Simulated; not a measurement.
Theory: DFT PBE, scalar-relativistic, plane waves, PAW. All cells share a 420 eV cutoff and Γ-centred k meshes spaced about 0.3 Å⁻¹ or finer (0.25 for metals, 2π included). Collinear spin where magnetic atoms keep a moment.

All energies are static (0 K, no zero-point motion).

Two forms of GeIrPd3 were relaxed alike.

A. (no moments)

```yaml
crystal:
  lattice:
    - [4.20697, -2.01256, 0.00000]
    - [4.20697, 2.01256, 0.00000]
    - [-3.47464, 0.00000, 4.46520]
  atoms:
    - { symbol: Ge, position: [0.00499, 0.00499, 0.00635] }
    - { symbol: Pd, position: [0.17632, 0.17632, 0.57098] }
    - { symbol: Pd, position: [0.59906, 0.59906, 0.82150] }
    - { symbol: Pd, position: [0.81513, 0.81513, 0.43224] }
    - { symbol: Ir, position: [0.40450, 0.40450, 0.16893] }
```

B. (ferromagnetic moments up to 0.4 μB)

```yaml
crystal:
  lattice:
    - [2.84232, 0.00000, 0.00000]
    - [-1.42116, 2.46152, 0.00000]
    - [0.00000, 0.00000, 10.86382]
  atoms:
    - { symbol: Ge, position: [0.33333, 0.66667, 0.99905] }
    - { symbol: Pd, position: [0.33333, 0.66667, 0.59952] }
    - { symbol: Pd, position: [0.00000, 0.00000, 0.81527] }
    - { symbol: Pd, position: [0.66667, 0.33333, 0.18779] }
    - { symbol: Ir, position: [0.00000, 0.00000, 0.39838] }
```

**Question.** Which form is favoured at zero pressure, and by what margin per atom?

**Answer.** A is lower, by 74 meV/atom. A has space group Cm (No. 8), 15.1 Å³/atom and no gap on its mesh; B has space group P3m1 (No. 156), 15.2 Å³/atom and no gap. Counting Ir or Pd atoms around Ge (for each partner element, those within 1.25 times its shortest distance or 1.15 times the sum of covalent radii, where it is the nearest in units of that sum or under 1.3), A has Ge 12 and B has Ge 6. Their magnetic states differ too. In A, Ge has 2 Ir at 2.56 Å, 4 Pd at 2.57–2.61 Å, 1 Ir at 2.89 Å and 5 Pd at 2.89–3.07 Å; Pd on its first site is surrounded by 1 Ge at 2.57 Å, 6 Pd at 2.63–2.91 Å, 1 Ir at 2.67 Å, 2 Ir at 2.84 Å and 2 Ge at 3.07 Å; Ir has 2 Ge at 2.56 Å, 9 Pd at 2.67–2.98 Å, 1 Ge at 2.89 Å and 1 Pd at 3.24 Å; 2 more sites not described. In B, Ge is surrounded by 6 Pd at 2.58–2.63 Å and 6 Ge at 2.84 Å; Pd on its first site has 3 Ir at 2.73 Å and 9 Pd at 2.84–2.86 Å; Ir has 6 Pd at 2.73–2.82 Å and 6 Ir at 2.84 Å; 2 more sites not described. Both come from trial cells of a structure search.

Spin–orbit coupling, which can matter for Ir, is left out. Another magnetic order may lie lower. Trial moments fell under 0.15 μB along the way in Cm; another start might hold them. Cells relaxed within their symmetry can be saddle points.

Wall times, where recorded: PBE single point (5 atoms), 79 s on one thread; PBE cell relaxation (2 runs, 5 atoms), 5.5 to 8.3 min each on one thread; PBE phonon run, 10 min on 3 threads. They ran on Intel Xeon Platinum 8259CL (Skylake/Cascade Lake). Launch command of the longest: `dft run input.yaml --threads 3 --pin off --max-ram 7680MiB --backend cpu --events-out ev --progress --plain --runs-dir out`. The times give a sense of scale, and aren't a controlled comparison. The hosts were shared, and the program was a development build.
